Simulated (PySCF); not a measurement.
The system is O2H2, in a box.

```
CELL_PARAMETERS angstrom
10.00000 0.00000 0.00000
0.00000 12.00000 0.00000
0.00000 0.00000 11.00000
ATOMIC_POSITIONS crystal
O 0.46436 0.45946 0.51667
O 0.51787 0.56858 0.53270
H 0.53168 0.41480 0.55638
H 0.53824 0.58870 0.44980
```

Base run:

- Program: PySCF 2.14.0
- Functional: PW91
- Potentials or basis: def2-svp (all-electron)
- k mesh: 1 × 1 × 1
- Occupations: fixed
- Spin: no spin polarisation

Its results: gap between the frontier levels 5.59 eV.

Question: After a change of settings the same cell gave: gap between the frontier levels 9.13 eV. Which change was it?
A. functional from PW91 to B3PW91; dispersion from none to D3(BJ)
B. functional from PW91 to PBEsol0
C. functional from PW91 to PBE
D. functional from PW91 to LC-wPBE; dispersion from none to D3

Answer: B.

PBEsol0 gives the wider gap, since exact exchange removes part of the self-interaction.

Caveats: this is a molecule in a periodic box at the Γ point, so its band gap is the HOMO-LUMO gap; the basis of atomic orbitals isn't converged, which shifts pressures, moduli and gaps.

Run times: 5 timed runs behind this (inputs of 4 atoms) took 3.8 to 22 s of wall time each (median 4.2 s), on 2 threads of Intel Xeon at 2.7 GHz. The hosts were shared, so the times are rough.
